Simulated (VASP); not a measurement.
# CsBr (Fm-3m) in VASP: further runs

One crystal, CsBr, is run at these levels: PBE, r2SCAN; tasks: single point, relaxation of cell and atoms.

Everything below comes from runs of VASP 6.6.1. Logs are shortened: lines on timing, memory, paths and dates and some standing lists are left out, and cuts for length are marked.

## 1. The crystal as given

Symmetry: Fm-3m, No. 225, cubic system. The conventional cell has a = 7.390 Å, b = 7.390 Å, c = 7.390 Å, α = 90.00°, β = 90.00°, γ = 90.00°. Cs (site symmetry m-3m) is surrounded by 6 Br at 3.70 Å. Around Br (site symmetry m-3m) lie 6 Cs at 3.70 Å.

The cell was built by a generator and needn't be a form met in nature.

## 2. Single point, PBE

The input, INCAR:

```
ALGO = Fast
EDIFF = 1E-6
ENCUT = 520
GGA = PE
ISIF = 2
ISMEAR = -1
LASPH = True
LCHARG = False
LREAL = False
LWAVE = False
NBANDS = 15
NELM = 100
PREC = Accurate
SIGMA = 0.02
```

The input, KPOINTS:

```
k-points
0
Gamma
  6 6 6
```

The input, POSCAR:

```
CsBr
1.0
    0.0000000000      3.6952355608      3.6952355608
    3.6952355608      0.0000000000      3.6952355608
    3.6952355608      3.6952355608      0.0000000000
Cs Br
1 1
Direct
    0.0000000000      0.0000000000      0.0000000000
    0.5000000000      0.5000000000      0.5000000000
```

Potentials or basis: VASP PAW PBE potentials, release 64 (Cs_sv, Br).

Run with:

```sh
$ cat potpaw_PBE.64/Cs_sv/POTCAR potpaw_PBE.64/Br/POTCAR > POTCAR
$ mpirun -np 1 vasp_std > vasp.out
```

OUTCAR:

```text
EDIFF = 1E-6
   ENCUT = 520
   GGA = PE
   ISIF = 2
   ISMEAR = -1
   LASPH = True
   LREAL = False
   NELM = 100
   PREC = Accurate

 ion  position               nearest neighbor table
   1  0.000  0.000  0.000-
   2  0.500  0.500  0.500-

  LATTYP: Found a face centered cubic cell.
 ALAT       =     7.3904711216

  Lattice vectors:

 A1 = (   0.0000000000,   3.6952355608,   3.6952355608)
 A2 = (   3.6952355608,   0.0000000000,   3.6952355608)
 A3 = (   3.6952355608,   3.6952355608,   0.0000000000)

Analysis of symmetry for initial positions (statically):
=====================================================================
 Subroutine PRICEL returns:
 Original cell was already a primitive cell.

 Routine SETGRP: Setting up the symmetry group for a
 face centered cubic supercell.

 Subroutine GETGRP returns: Found 48 space group operations
 (whereof 48 operations were pure point group operations)
 out of a pool of 48 trial point group operations.

The static configuration has the point symmetry O_h .

Analysis of symmetry for dynamics (positions and initial velocities):
=====================================================================
 Subroutine PRICEL returns:
 Original cell was already a primitive cell.

 Routine SETGRP: Setting up the symmetry group for a
 face centered cubic supercell.

 Subroutine GETGRP returns: Found 48 space group operations
 (whereof 48 operations were pure point group operations)
 out of a pool of 48 trial point group operations.

The dynamic configuration has the point symmetry O_h .

 Subroutine INISYM returns: Found 48 space group operations
 (whereof 48 operations are pure point group operations),
 and found     1 'primitive' translations

----------------------------------------------------------------------------------------

                                     Primitive cell

  volume of cell :     100.9152

  direct lattice vectors                    reciprocal lattice vectors
     0.000000000  3.695235561  3.695235561    -0.135309371  0.135309371  0.135309371
     3.695235561  0.000000000  3.695235561     0.135309371 -0.135309371  0.135309371
     3.695235561  3.695235561  0.000000000     0.135309371  0.135309371 -0.135309371

  length of vectors
     5.225852246  5.225852246  5.225852246     0.234362706  0.234362706  0.234362706
[... 78 lines left out ...]
   ISIF   =      2    stress and relaxation
   ISYM   =      2    0-nonsym 1-usesym 2-fastsym
   POTIM  = 0.5000    time-step for ionic-motion
   TEBEG  =    0.0;   TEEND  =   0.0 temperature during run
   PSTRESS=    0.0 pullay stress
   NELECT =      16.0000    total number of electrons
   NUPDOWN=      -1.0000    fix difference up-down
   EMIN   =  10.00;   EMAX   =-10.00  energy-range for DOS
   EFERMI =   0.00;   METHOD = LEGACY
   ISMEAR =    -1;   SIGMA  =   0.02  broadening in eV -4-tet -1-fermi 0-gaus
   EFERMI_NEDOS =   21; number of points for ismear=-14 and -15
   IALGO  =     68    algorithm
   IMIX   =      4    mixing-type and parameters
     AMIX     =   0.40;   BMIX     =  1.00
     AMIX_MAG =   1.60;   BMIX_MAG =  1.00
  volume/ion in A,a.u.               =      50.46       340.50
  Fermi-wavevector in a.u.,A,eV,Ry     =   0.886059  1.674409 10.681944  0.785101
  Thomas-Fermi vector in A             =   2.007175
   LORBIT       =      0    0 simple, 1 ext, 2 COOP (PROOUT), +10 PAW based schemes
   GGA     = PE    functional components
   LHFCALC =     F    Hartree Fock is set to
   AEXX    =    0.0000 exact exchange contribution
   IVDW    =     0    specifies the selected vdW correction
   LEPSILON=     F    determine dielectric tensor
   LRPA    =     F    only Hartree local field effects (RPA)
 non-spin polarized calculation
 RMM-DIIS sequential band-by-band and
  energy-cutoff  :      520.00
  volume of cell :      100.92
 maximum number of plane-waves:      2764
   NGX = 19   NGY = 19   NGZ = 19

 number of electron      15.9999997 magnetization

 Free energy of the ion-electron system (eV)
  ---------------------------------------------------
  ext. energy  EPLUGINS =         0.00000000
  ---------------------------------------------------
  free energy    TOTEN  =        -6.10496067 eV

  energy without entropy =       -6.10496067  energy(sigma->0) =       -6.10496067

 E-fermi :  -1.2549     XC(G=0):  -6.8851

 val. band max:       -1.7029296209   @ k =   0.0000   0.0000   0.0000
 cond. band min:       2.5596114513   @ k =   0.0000   0.0000   0.0000
 fundamental gap:      4.2625410722
 Fermi energy:        -1.2549439712

 k-point     1 :       0.0000    0.0000    0.0000
  band No.  band energies     occupation
      1     -21.1488      2.00000
      2     -13.7127      2.00000
      3      -7.9103      2.00000
      4      -7.9103      2.00000
      5      -7.9103      2.00000
      6      -1.7029      2.00000
      7      -1.7029      2.00000
      8      -1.7029      2.00000
      9       2.5596      0.00000
     10       4.7444      0.00000
     11       4.7444      0.00000
     12       4.7444      0.00000
     13       5.4888      0.00000
     14       5.4888      0.00000
[... 257 lines left out ...]
      2     -13.7141      2.00000
      3      -8.1272      2.00000
      4      -8.0507      2.00000
      5      -7.9463      2.00000
      6      -1.9975      2.00000
      7      -1.8301      2.00000
      8      -1.7822      2.00000
      9       3.9957      0.00000
     10       5.4020      0.00000
     11       5.4623      0.00000
     12       6.4788      0.00000
     13       7.0813      0.00000
     14       7.5720      0.00000
     15       8.4493      0.00000

------------------------ aborting loop because EDIFF is reached ----------------------------------------

  FORCE on cell =-STRESS in cart. coord.  units (eV):
  Direction    XX          YY          ZZ          XY          YZ          ZX
  --------------------------------------------------------------------------------------
  -------------------------------------------------------------------------------------
  Total        0.0232847      0.0232847      0.0232847      0.0000000     -0.0000000      0.0000000
  in kB        0.3696794      0.3696794      0.3696794      0.0000000     -0.0000000      0.0000000
  external PRESSURE =       0.3696794 kB  Pullay stress =       0.0000000 kB

 VOLUME and BASIS-vectors are now :
 -----------------------------------------------------------------------------
  energy-cutoff  :      520.00
  volume of cell :      100.92
      direct lattice vectors                 reciprocal lattice vectors
     0.000000000  3.695235561  3.695235561    -0.135309371  0.135309371  0.135309371
     3.695235561  0.000000000  3.695235561     0.135309371 -0.135309371  0.135309371
     3.695235561  3.695235561  0.000000000     0.135309371  0.135309371 -0.135309371

 POSITION                                       TOTAL-FORCE (eV/Angst)
 -----------------------------------------------------------------------------------
      0.00000      0.00000      0.00000        -0.000000      0.000000     -0.000000
      3.69524      3.69524      3.69524         0.000000     -0.000000      0.000000
 -----------------------------------------------------------------------------------
    total drift:                                0.000000     -0.000000      0.000000

  FREE ENERGIE OF THE ION-ELECTRON SYSTEM (eV)
  ---------------------------------------------------
  free  energy   TOTEN  =        -6.1049606735 eV

  energy  without entropy=       -6.1049606735  energy(sigma->0) =       -6.10496067
```

OSZICAR:

```text
N       E                     dE             d eps       ncg     rms          rms(c)
DAV:   1     0.940286337285E+02    0.94029E+02   -0.61878E+03   480   0.870E+02
DAV:   2     0.255822252355E+01   -0.91470E+02   -0.83630E+02   713   0.148E+02
DAV:   3    -0.628602720227E+01   -0.88442E+01   -0.87986E+01   599   0.511E+01
DAV:   4    -0.639235644738E+01   -0.10633E+00   -0.10629E+00   592   0.647E+00
DAV:   5    -0.639302553100E+01   -0.66908E-03   -0.66907E-03   592   0.538E-01    0.193E+00
RMM:   6    -0.611219314259E+01    0.28083E+00   -0.31069E-01   528   0.190E+00    0.107E+00
RMM:   7    -0.608925250492E+01    0.22941E-01   -0.24013E-01   621   0.164E+00    0.723E-01
RMM:   8    -0.610693720876E+01   -0.17685E-01   -0.23874E-02   542   0.788E-01    0.272E-01
RMM:   9    -0.610443135056E+01    0.25059E-02   -0.52764E-03   610   0.308E-01    0.137E-01
RMM:  10    -0.610517406000E+01   -0.74271E-03   -0.44913E-03   583   0.267E-01    0.127E-01
RMM:  11    -0.610497791754E+01    0.19614E-03   -0.29900E-04   622   0.871E-02    0.489E-02
RMM:  12    -0.610496018576E+01    0.17732E-04   -0.20904E-04   612   0.574E-02    0.154E-02
RMM:  13    -0.610496060578E+01   -0.42002E-06   -0.10804E-05   536   0.204E-02    0.496E-03
RMM:  14    -0.610496067354E+01   -0.67762E-07   -0.71897E-07   525   0.524E-03
   1 F= -.61049607E+01 E0= -.61049607E+01  d E =-.103075E-10
```

Run time: 17 s. Hardware: 1 thread of Intel Xeon 6975P-C (Granite Rapids), shared host; peak memory 0.23 GiB.

What came out:

| Item | Value |
| --- | --- |
| Free energy | -6.1050 eV |
| Pressure | 0.0 GPa |
| Band gap on the k mesh | 4.26 eV, direct |

Levels at points of the mesh, in eV from the valence-band top:
```tsv
k point	band 6	band 7	band 8	band 9	band 10	band 11
(0.00, 0.00, 0.00)	0.00	0.00	0.00	4.26	6.45	6.45
(0.50, 0.00, 0.00)	-0.66	-0.32	-0.32	6.63	6.81	8.07
(0.50, 0.50, 0.00)	-0.14	-0.04	-0.04	5.11	6.56	8.06
```

Caveat: spin-orbit coupling is left out, which moves the levels of the heavy elements.

(Part 1 of 2 ends here.)
